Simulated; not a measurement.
This guess for Hf2ZrTe6 is about to be relaxed.

```yaml
crystal:
  lattice:
    - [3.34454, 1.93097, 6.80258]
    - [-3.34454, 1.93097, 6.80258]
    - [0.00000, -3.86195, 6.80258]
  atoms:
    - { symbol: Zr, position: [0.00000, 0.00000, 0.00000] }
    - { symbol: Hf, position: [0.66667, 0.66667, 0.66667] }
    - { symbol: Hf, position: [0.33333, 0.33333, 0.33333] }
    - { symbol: Te, position: [0.58423, 0.25090, 0.91757] }
    - { symbol: Te, position: [0.25090, 0.91757, 0.58423] }
    - { symbol: Te, position: [0.91757, 0.58423, 0.25090] }
    - { symbol: Te, position: [0.41577, 0.74910, 0.08243] }
    - { symbol: Te, position: [0.08243, 0.41577, 0.74910] }
    - { symbol: Te, position: [0.74910, 0.08243, 0.41577] }
```

Method: DFT PBE, scalar-relativistic, plane waves, PAW. Cutoff 420 eV, Gaussian smearing, Γ-centred meshes. Cell and atoms relax first on a coarse mesh and then on a finer one. In between, the cell is made exact in the group found at 0.06 Å. In metals the finer mesh still leaves noise of several meV/atom or more. The steps can't lower the symmetry of their start. No spin polarisation in the relaxation; trial moments died out in a coarse test.

A guess keeps its type if space group and coordination stay and the shape of the cell changes little (axis ratios within about 15 %, angles within 6°); the volume may change.

Question: Will the relaxed cell still be of the starting type?

Answer: It keeps its type. The symmetry stays R-3 (No. 148). The volume per atom grows by 11.8 %, from 29.3 to 32.8 Å³. The shortest distance goes from 2.79 Å (Hf–Te and Zr–Te) to 2.90 Å (Hf–Te). The ratio c/a of the conventional cell changes by a factor of 1.02. Counting neighbours within 15 % of an atom's shortest distance, the start has Hf 6, Te 3, Zr 6 and the end Hf 6, Te 3, Zr 6.

Formation energies are uncorrected and refer to the elements' standard structures at the same level.

Question: At what energy does it end?

Answer: −0.85 eV/atom. Whether it is stable depends on the other phases of the system, which aren't compared here.

The last run used a 6×6×6 mesh for its 9-atom cell and Gaussian smearing of 0.10 eV. Weakly bound directions are ill-defined at this level, which has no dispersion term. These runs have no spin–orbit coupling, which can matter for Hf and Te. The reference form of Te is held partly by dispersion forces, which this level lacks. Symmetry constrained the relaxation, so the result can be a saddle point.

Wall-clock times with 9 atoms in the input, where recorded: PBE single point (2 runs), 20 to 81 s each; PBE cell relaxation (2 runs), 2.5 to 12 min each. They ran on one thread of Intel Xeon at 2.5 GHz (Skylake/Cascade Lake). Launch command: `dft run input.yaml --threads 1 --pin off --max-ram 2560MiB --backend cpu --events-out ev --progress --plain --runs-dir out`. The times give a sense of scale, and aren't a controlled comparison. The hosts were shared with other jobs. The program was a development build.
